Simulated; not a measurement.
Theory: DFT PBE, scalar-relativistic, plane waves, PAW. Cutoff 420 eV, Γ-centred meshes of about 0.25 Å⁻¹ or finer for metals and 0.3 Å⁻¹ for insulators (2π included), Gaussian smearing. No spin polarisation.

These are static total energies at zero pressure.

Two relaxed structures of ScGa₂N₃:

A.

```yaml
crystal:
  lattice:
    - [3.29527, 0.00000, 0.00000]
    - [-1.64764, 2.85379, 0.00000]
    - [0.00000, 0.00000, 8.11281]
  atoms:
    - { symbol: Sc, position: [0.00000, 0.00000, 0.99838] }
    - { symbol: Ga, position: [0.66667, 0.33333, 0.66165] }
    - { symbol: Ga, position: [0.33333, 0.66667, 0.34037] }
    - { symbol: N, position: [0.66667, 0.33333, 0.90449] }
    - { symbol: N, position: [0.00000, 0.00000, 0.26127] }
    - { symbol: N, position: [0.33333, 0.66667, 0.58383] }
```

B.

```yaml
crystal:
  lattice:
    - [-1.53516, 2.23178, 4.54977]
    - [1.53516, -2.23178, 4.54977]
    - [1.53516, 2.23178, -4.54977]
  atoms:
    - { symbol: Sc, position: [0.00000, 0.00000, 0.00000] }
    - { symbol: Ga, position: [0.66858, 0.66858, 0.00000] }
    - { symbol: Ga, position: [0.33142, 0.33142, 0.00000] }
    - { symbol: N, position: [0.82521, 0.32521, 0.50000] }
    - { symbol: N, position: [0.17479, 0.67479, 0.50000] }
    - { symbol: N, position: [0.50000, 0.00000, 0.50000] }
```

**Question.** Which would you expect to be lower, and how large is the difference?

**Answer.** A is lower, by 193 meV/atom. A has Sc and Ga ordered on zinc blende sites, space group P3m1 (No. 156), 12.7 Å³/atom and a gap of 1.88 eV on its mesh; B has Sc and Ga ordered on rock salt sites, space group Immm (No. 71), 10.4 Å³/atom and a gap of 1.54 eV. Counting N atoms around Ga and Sc (those within 1.25 times the shortest such distance or 1.15 times the sum of covalent radii, 1.27 where that leaves under three), A has Sc 4, Ga 4 and B has Sc 6, Ga 6. The lower one is the more open, so pressure narrows the difference. Both come from trial cells of a structure search, whose lowest cell (Cmc2_1, 12.6 Å³/atom) lies 42 meV/atom below the lower of the two.

Kohn–Sham gaps at this level usually fall short of measured ones. With atoms moved at random, A came back. B had no clear such test and can be a saddle point. Some candidate types were left out of the draw beforehand, so a known form may be missing.

Cost: 3 of the runs behind this (PBE cell relaxation; inputs of 6 to 12 atoms) took 78 s to 4.7 min of wall time each, on one thread of AMD EPYC 7R43 (Zen 3). Launch command: `dft run input.yaml --threads 1 --pin off --max-ram 2560MiB --backend cpu --events-out ev --progress --plain --runs-dir out`. The hosts were shared, so the times are rough. The program was a development build.
